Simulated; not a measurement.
# Relaxing calcium (dhcp)

These are results of DFT, PBEsol, plane waves (420 eV) with PAW, scalar-relativistic, not measurements. (PAW data from PBE, frozen cores regenerated.)

k-point mesh 9×9×3, Fermi-Dirac smearing 0.1 eV, no spin polarisation. Cell and atoms relax.

Starting structure:

```yaml
crystal:
  lattice:
    - [3.9515900202, 0.0, 0.0]
    - [-1.9757950101, 3.4221773429, 0.0]
    - [0.0, 0.0, 12.9058930061]
  atoms:
    - { symbol: Ca, position: [0.0, 0.0, 0.0] }
    - { symbol: Ca, position: [0.0, 0.0, 0.5] }
    - { symbol: Ca, position: [0.3333333333, 0.6666666667, 0.25] }
    - { symbol: Ca, position: [0.6666666667, 0.3333333333, 0.75] }
hamiltonian:
  xc: pbesol
  pseudopotentials:
    kind: paw
    paw:
      Ca: "pseudopotentials/Ca.paw"
basis:
  ecutwfc: 420
  fft_grid_basis: typed
kpoints:
  mp_grid: { grid: [9, 9, 3], shift: [0, 0, 0] }
magnetization:
  spin_polarized: false
scf:
  occupations: { method: fermi_dirac, width: 0.1 }
relax:
  max_steps: 60
  f_tol: 0.01
  cell: {}
output:
  write_density: true
  write_potential: true
  elf: true
  volumetric_format: npy
```

**Question.** What cell does the relaxation end in?

**Answer.** P6_3/mmc with a = 3.855 Å, c = 12.656 Å (c/a = 3.283); 40.71 Å³ per atom against 43.63 at the start (-6.7 %).

**Question.** How much energy does the relaxation gain?

**Answer.** 10.7 meV per atom.

Run time: the PBEsol relaxation behind this (4 atoms in its input) took 9.2 s (wall time) on 2 threads of Intel Xeon Platinum 8488C (Sapphire Rapids). The command was `dft run input.yaml --threads 2 --pin off --max-ram 5120MiB --backend cpu --events-out ev --progress --plain --runs-dir out`. The host was shared with other jobs. The program was a development build.
